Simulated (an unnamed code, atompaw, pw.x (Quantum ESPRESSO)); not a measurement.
From atom to crystal: PAW (atompaw) potential for tin (Sn)

* Element: Sn (Z = 50)
* Generator: atompaw 4.2.0.5
* Type: PAW
* Functional: PBE
* Relativity: scalar-relativistic
* Frozen core: [Kr] 4d10
* Valence charge: 4
* Reference configuration: 5s2 5p2
* Partial waves: 5s (bound): rc 1.90 bohr; 5s channel at 2.1 Ry: rc 2.70 bohr; 5p (bound): rc 2.70 bohr; 5p channel at 3.9 Ry: rc 2.70 bohr; 5d channel at 0.15 Ry: rc 2.65 bohr
* Local potential: ultrasoft scheme with l = 3 at 0 Ry, radius 2.35 bohr
* Core correction: smooth core density matched at 2.70 bohr
* Augmentation charge: besselshape compensation charge, radius 2.00 bohr; PAW radius 2.70 bohr; waves and projectors: custom polynom2 7 10 vanderbiltortho

Atomic tests: cutoffs needed: 15 Ry and 21 Ry (the cutoffs (Ry, on a coarse ladder) from which the occupation-weighted sum of valence levels, in a spherical-Bessel basis at the reference potential, stays within 10 and 1 mRy of its value at 400 Ry); ghost test: no extra level below or beside the all-electron valence levels (s, p, d, f tested) (spherical-Bessel basis up to 400 Ry, 20 bohr box); lowest eigenvalue of the overlap operator: 0.70 (s channel).

Crystal test: fcc Sn in pw.x 7.5, no spin, 12³ k-points, Fermi–Dirac smearing 0.01 Ry, cutoffs 40/400 Ry. The reference is all-electron LAPW (unnamed code) with the same functional, mesh and smearing; V0 and B0 come from Birch–Murnaghan fits to the pressures at five volumes. Errors are pseudo minus all-electron; Δ is the rms difference of the E(V) curves that follow from these fits, minima aligned, over ±6 % about the mean V0. Mesh and smearing are coarse, so the numbers serve the comparison and aren't converged zero-temperature values; the lattice is a test structure that the element need not adopt.

| V (Å³/atom) | P all-electron (GPa) | P pseudo (GPa) |
| --- | --- | --- |
| 26.589 | 2.74 | 1.39 |
| 27.288 | 1.28 | 0.03 |
| 27.988 | 0.02 | -1.14 |
| 28.688 | -1.06 | -2.14 |
| 29.387 | -1.99 | -2.99 |

All-electron: a0 = 4.820 Å (V0 = 28.00 Å³/atom), B0 = 46.5 GPa.

Pseudopotential: mean pressure error (GPa): -1.17; a0 (Å): 4.780; a0 error (%): -0.84; B0 error (%): +5.2; Δ (meV/atom): 7.3. This is a poor potential for the solid. The logarithmic derivative shows an extra or strongly shifted pseudo pole above the reference energy (d near 1.99 Ry).

Question: At the middle volume, how do free energy and pressure move when the wave cutoff is lowered (ecutrho held at 400 Ry)?

Answer:

```
cutoff (Ry)  shift of F (meV/atom)  shift of P (GPa)
         18                  +15.9             -0.53
         24                   +2.4             -0.01
         32                   +0.9             -0.02
```

The run at the middle volume (72 k-points, 9 iterations) took about 7.1 s on one core of a shared host (Intel(R) Xeon(R) 6975P-C, 192 threads, 378 GiB, load 50).
